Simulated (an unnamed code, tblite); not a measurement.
Li₃As: GFN1-xTB, run from Python

These are simulated results from tblite 0.8.0, not measurements. The cell was built from a prototype and was relaxed with r2SCAN in plane waves (unnamed code). Not every such cell is a known phase. All runs are without spin polarisation.

The symmetry is Fm-3m (No. 225, cubic); conventional cell a = 6.108 Å, 14.24 Å³ an atom. Li is surrounded by 4 Li at 2.64 Å and 4 As at 2.64 Å; Li is surrounded by 8 Li at 2.64 Å and 6 As at 3.05 Å; As is surrounded by 14 Li at 2.64–3.05 Å.

tblite solves periodic systems at the zone centre alone, so the script builds a cluster of 2×2×2 conventional cells (128 atoms), which folds in a coarse mesh of k points.

run.py reads:

```python
import json
from ase import Atoms
from ase.build import make_supercell
from ase.units import Bohr, GPa, Hartree
from tblite.interface import Calculator

atoms = Atoms(['Li', 'Li', 'Li', 'As'],
              cell=[[0.0, 3.053857, 3.053857], [3.053857, 0.0, 3.053857], [3.053857, 3.053857, 0.0]],
              scaled_positions=[[0.25, 0.25, 0.25], [0.75, 0.75, 0.75], [0.5, 0.5, 0.5], [0.0, -0.0, -0.0]],
              pbc=True)
cluster = make_supercell(atoms, [[-2, 2, 2], [2, -2, 2], [2, 2, -2]])
calc = Calculator('GFN1-xTB', cluster.numbers, cluster.positions / Bohr, lattice=cluster.cell[:] / Bohr, periodic=cluster.pbc)
calc.set('temperature', 0.02 / Hartree)
calc.set('max-iter', 150)
res = calc.singlepoint()
levels = res.get('orbital-energies') * Hartree
nv = round(res.get('orbital-occupations').sum() / 2)
cells = len(cluster) // len(atoms)
out = {'energy_per_cell': res.get('energy') * Hartree / cells, 'homo': levels[nv - 1], 'lumo': levels[nv],
       'stress': (-res.get('virial') * Hartree / cluster.get_volume() / GPa).tolist(), 'charges': res.get('charges')[:len(atoms)].tolist(), 'electrons': 2 * nv / cells}
json.dump(out, open('results.json', 'w'))
for key, value in out.items():
    print(key, value)
```

Command: `python run.py`.

Output:

```
------------------------------------------------------------
  cycle        total energy    energy error   density error
------------------------------------------------------------
      1     -115.2135689261  -1.1468402E+02   7.0631885E-01
      2     -114.6079614593   6.0560747E-01   4.2037672E-01
      3     -93.93425537184   2.0673706E+01   4.7134666E-01
      4     -115.3195449072  -2.1385290E+01   1.2789346E-02
      5     -115.3389289728  -1.9384066E-02   1.1558917E-03
      6     -115.3390103929  -8.1420094E-05   3.3096357E-04
      7     -115.3390207954  -1.0402514E-05   1.2732706E-04
      8     -115.3390235111  -2.7156362E-06   2.3231106E-05
      9     -115.3390235127  -1.6579804E-09   1.7738735E-05
------------------------------------------------------------

energy_per_cell -98.0792091399426
homo -4.787897893229376
lumo -4.00108321061137
stress [[3.2753558342332543, 9.515775619722773e-07, 9.515778586978271e-07], [9.515775618380315e-07, 3.275355834234712, 9.515778909785633e-07], [9.515778587722279e-07, 9.515778908322715e-07, 3.275355834234393]]
charges [0.0333968940644801, 0.033388443194671824, 0.04769378564948357, -0.1143439125045993]
electrons 8.0
```

The cycle table is in hartree for the whole cluster, and the lines after it are in eV (the energy for one cell). The printed stress is in GPa and positive in compression, and the pressure is its mean diagonal.

GFN1-xTB gives a gap of 0.79 eV. On the same cell, plane-wave PBE (unnamed code, 8×8×8 k points and the special points) gives a gap of 1.18 eV and r2SCAN a gap of 1.64 eV; on shared hosts these took about 2 and 5.6 core-seconds on the 4-atom cell. Semilocal gaps usually lie below measured ones. xTB was fitted to molecules, so gaps, charges and pressures of solids can be far off, and the gap also depends on the size of the cluster.

The same script was run on cells scaled at fixed shape and fractional coordinates:

```tsv
volume (Å³/atom)	energy (meV/atom)	pressure (GPa, positive in compression)	gap (eV)
12.53	70.7	10.80	1.95
13.39	25.5	6.43	1.30
14.24	0.0	3.28	0.79
15.09	-11.3	1.08	0.39
15.95	-12.6	-0.41	0.09
```

A Birch-Murnaghan fit puts the minimum at 15.64 Å³/atom, 9.8 % above the given cell, with a bulk modulus of 27.7 GPa at fixed shape.

xTB was fitted mostly to molecules, and a small cluster samples few k points, so gaps, pressures and kinks along a curve can be far from a solid's.

Spin-orbit coupling is left out.
